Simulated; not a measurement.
## AgP3: from a trial structure to a relaxed crystal

All numbers below come from an electronic-structure code, DFT PBE, scalar-relativistic, plane waves, PAW. Cutoff 420 eV, Γ-centred k mesh, Gaussian smearing, no spin polarisation in the final step.

AgP3 was placed on the Li3N structure type (P6/mmm, No. 191), with Ag in place of N, P in place of Li, at a guessed volume.

```
Ag P
1.0
     4.33711    0.00000    0.00000
    -2.16856    3.75605    0.00000
     0.00000    0.00000    4.57737
Ag P
1 3
Direct
  0.00000 0.00000 0.00000
  0.00000 0.00000 0.50000
  0.33333 0.66667 0.00000
  0.66667 0.33333 0.00000
```

Cell and atoms relax at zero pressure; the relaxation can't lower the symmetry of the start. After a coarse first stage the cell is made exact in the group found at 0.06 Å.

Formation energies are uncorrected and refer to the elements' standard structures at the same level.

Q: Describe the relaxed structure.

A: It keeps P6/mmm (No. 191). The result has the Li3N structure. Conventional cell: a = 4.612 Å, c = 4.841 Å. Ag is coordinated by 2 P at 2.42 Å and 6 P at 2.66 Å; P on Wyckoff site b (1 atom of the primitive cell) is coordinated by 2 Ag at 2.42 Å; P on Wyckoff site c (2 atoms of the primitive cell) has 3 Ag at 2.66 Å and 3 P at 2.66 Å.

```xyz
4
Lattice="4.6117 0.0000 0.0000 -2.3059 3.9939 0.0000 0.0000 0.0000 4.8406" Properties=species:S:1:pos:R:3 pbc="T T T"
Ag    0.0000    0.0000    0.0000
P     0.0000    0.0000    2.4203
P     0.0000    2.6626    0.0000
P     2.3059    1.3313    0.0000
```

Q: What are its volume, energy, density and gap?

A: The volume per atom is 22.29 Å³. The density is 3.74 g/cm³. The energy over the elements is 1.22 eV/atom and the gap on the 12×12×10 mesh is 0 eV (a metal).

The final run used a 12×12×10 mesh on its 4-atom cell and 0.10 eV smearing. For metals, differences of a few meV/atom aren't resolved. A structure relaxed within its symmetry needn't be a true minimum.

Cost: 3 runs of about 1.7 core-minutes in all, on Arm Neoverse V1 (shared hosts).